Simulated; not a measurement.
**GdCu2Si2 (ThCr2Si2-type structure)**

Level of theory: DFT, r²SCAN, scalar-relativistic, collinear spin; plane waves to 500 eV with PAW datasets, Γ-centred 10×10×10 mesh, 0.05 eV Gaussian smearing. The datasets are the program's generated set soft_2.

```yaml
crystal:
  lattice:
    - [-1.99625, 1.99625, 4.94813]
    - [1.99625, -1.99625, 4.94813]
    - [1.99625, 1.99625, -4.94813]
  atoms:
    - { symbol: Gd, position: [0.00000, 0.00000, 0.00000] }
    - { symbol: Cu, position: [0.75000, 0.25000, 0.50000] }
    - { symbol: Cu, position: [0.25000, 0.75000, 0.50000] }
    - { symbol: Si, position: [0.38067, 0.38067, 0.00000] }
    - { symbol: Si, position: [0.61933, 0.61933, 0.00000] }
```

The Crystallography Open Database holds a cell of this formula and space group, from which this one stands far in volume, proportions or bonds. The database's entry of this formula in the relaxed cell's space group, I4/mmm, has axes of 3.922 × 3.922 × 9.993 Å and 15.37 Å³/atom (1988), the relaxed one 3.993 × 3.993 × 9.896 Å and 15.77.

Magnetic state: ferromagnetic, site spin moments Gd 7.06 μB.

The cell above was scaled in volume, and shape and atoms were relaxed at each volume within its symmetry. Energies are counted from the cell above.

Cell and atoms are those of this level's equilibrium.

```
V (Å³/atom)  ΔE (meV/atom)  P from the stress (GPa)
     15.144          10.38                     5.46
     15.459           2.50                     2.58
     15.775           0.00                     0.00
     16.090           2.33                    -2.32
     16.406           8.99                    -4.41
     16.879          26.12                    -7.13
```

Question: Do the energies and the pressures agree? Compare −ΔE/ΔV between neighbouring points (1 meV/Å³ = 0.1602 GPa) with the mean of their pressures.

Answer: 
| interval (Å³/atom) | −ΔE/ΔV (GPa) | mean P (GPa) |
| --- | --- | --- |
| 15.14 to 15.46 | 4.0 | 4.0 |
| 15.46 to 15.77 | 1.3 | 1.3 |
| 15.77 to 16.09 | -1.2 | -1.2 |
| 16.09 to 16.41 | -3.4 | -3.4 |
| 16.41 to 16.88 | -5.8 | -5.8 |
They differ by 0.03 GPa at most.

Question: What do the two routes give for V0, B0 and B0′?

Answer: A third-order Birch–Murnaghan fit of the energies: V0 = 15.77 Å³/atom, B0 = 122 GPa, B0′ = 4.5. A polynomial of P in ln V, with B = −dP/d ln V at P = 0: V0 = 15.77 Å³/atom, B0 = 122 GPa, B0′ = 4.4.

B0·V0 = 122.4 GPa × 15.77 Å³ = 12.05 eV/atom sets the scale: near the minimum ΔE ≈ ½ B0 V0 x², with x = V/V0 − 1, and a pressure of 1.2 GPa squeezes the volume by about 1 %. At the ends of the curve: x = −4.0 % predicts 9.6 meV/atom and the run gives 10.4; x = +7.0 % predicts 29.6 meV/atom and the run gives 26.1. The lopsidedness is anharmonic: atoms resist being pushed together more than being pulled apart.

Without a U the 4f levels of Gd lie too near the Fermi level, so their share of the states there, and what hangs on it, is overstated. No spin–orbit coupling, a notable omission for heavy elements. The run wasn't fully tested for a lower electronic state. Site moments are of spin, integrated over atomic spheres. No antiparallel order was tried. The run is a metal.

Run times: 6 of the runs behind this (inputs of 5 atoms) took 77 s to 1.7 min of wall time each (median 84 s), on 4 threads of Arm Neoverse V2. Launch command: `dft run input.yaml --threads 4 --pin off --max-ram 8192MiB --backend cpu --events-out ev --progress --plain --runs-dir out`. The hosts were shared, so the times are rough. The program was a development build.
